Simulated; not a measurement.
# GaPt3 on several prototypes: a ranking of structure types by relaxed energy

With the Python package of the program (0.2.0).

Run as a notebook:

In [1]:
```python
import csv
import warnings

import dft as az
import numpy as np
import spglib
```

In [2]:
```python
XC = 'lda'
ECUT = 460
K_SPACING = 0.26
SMEARING = 'gaussian'
WIDTH_EV = 0.1


def cu3au(first, second, a):
    return (
        az.Lattice.cubic(a)
        .space_group(221)
        .atom(first, (0, 0, 0))
        .atom(second, (0, 0.5, 0.5))
    )


def reo3(A, B, a):
    return (
        az.Lattice.cubic(a)
        .space_group(221)
        .atom(A, (0, 0, 0))
        .atom(B, (0.5, 0, 0))
    )


def fe3al(a_site, b_site, a):
    return (
        az.Lattice.fcc(a)
        .space_group(225)
        .atom(a_site, (0, 0, 0))
        .atom(b_site, (0.5, 0.5, 0.5))
        .atom(b_site, (0.25, 0.25, 0.25))
        .primitive()
    )


def run_phase(name, crystal):
    calc = (
        crystal.calculation()
        .functional(XC)
        .basis(ECUT)
        .kpoints(spacing=K_SPACING)
        .occupations(SMEARING, width=WIDTH_EV)
        .stress()
        .band_table()
    )
    calc = calc.relax(force_tolerance=0.03, max_steps=40, cell=True)
    return calc.run(threads=1, pin='off')
```

In [3]:
```python
def pressure_gpa(outcome):
    return float(np.trace(outcome.report['stress_gpa']) / 3)
```

In [4]:
```python
def space_group(outcome):
    sites = outcome.report['lattice']['sites']
    kinds = sorted({site['symbol'] for site in sites})
    cell = (outcome.lattice.cell_ang, [site['position_frac'] for site in sites], [kinds.index(site['symbol']) for site in sites])
    return spglib.get_spacegroup(cell, symprec=0.01)
```

In [5]:
```python
def volume_per_atom(outcome):
    return abs(np.linalg.det(outcome.lattice.cell_ang)) / len(outcome.lattice.sites)
```

In [6]:
```python
# a is a first guess in angstrom
warnings.simplefilter('ignore', az.DeckWarning)
```

In [7]:
```python
phases = {}
phases['Cu3Au'] = cu3au('Ga', 'Pt', 3.91)
phases['ReO3'] = reo3('Ga', 'Pt', 4.27)
phases['Fe3Al'] = fe3al('Ga', 'Pt', 6.21)

done = {}
for name, crystal in phases.items():
    done[name] = run_phase(name, crystal)
    print(f'{name}: {done[name].report["energy_sigma0_ev"]:.4f} eV, {len(done[name].lattice.sites)} atoms')
```
```text
Cu3Au: -40443.7461 eV, 4 atoms
ReO3: -40436.7294 eV, 4 atoms
Fe3Al: -40442.9317 eV, 4 atoms
```

In [8]:
```python
energy = {name: o.report['energy_sigma0_ev'] / len(o.lattice.sites) for name, o in done.items()}
lowest = min(energy.values())
rows = [(name, len(o.lattice.sites), 1000 * (energy[name] - lowest), pressure_gpa(o), space_group(o), volume_per_atom(o)) for name, o in done.items()]
rows.sort(key=lambda row: row[2])
with open('prototypes.csv', 'w', newline='') as handle:
    writer = csv.writer(handle)
    writer.writerow(['phase', 'atoms', 'dE (meV/atom)', 'P (GPa)', 'space group', 'V (A^3/atom)'])
    writer.writerows([round(v, 4) if isinstance(v, float) else v for v in row] for row in rows)
print(open('prototypes.csv').read())
print('order:', ' < '.join(row[0] for row in rows))
```
```text
phase,atoms,dE (meV/atom),P (GPa),space group,V (A^3/atom)
Cu3Au,4,0.0,-0.0063,Pm-3m (221),14.4203
Fe3Al,4,203.5888,-0.0034,Fm-3m (225),14.6882
ReO3,4,1754.1848,-0.0459,Pm-3m (221),23.6574

order: Cu3Au < Fe3Al < ReO3
```

What to keep in mind:
- The settings weren't tested for convergence.
- No spin polarisation was allowed.
- Pressure is positive in compression.
- Spin-orbit coupling, which matters for elements this heavy, is left out.
- The cells are built on prototypes, so most aren't the phase found in nature. Rows bear the name of their start, and a relaxation keeps or raises the symmetry. Differences under about 40 meV an atom lie within the error of mesh and functional.
- It ran for 100 s on 1 thread of Arm Neoverse N1, with other jobs on the host, peak memory 0.46 GiB.

(Lines on the test bed's own set-up are left out of the output.)
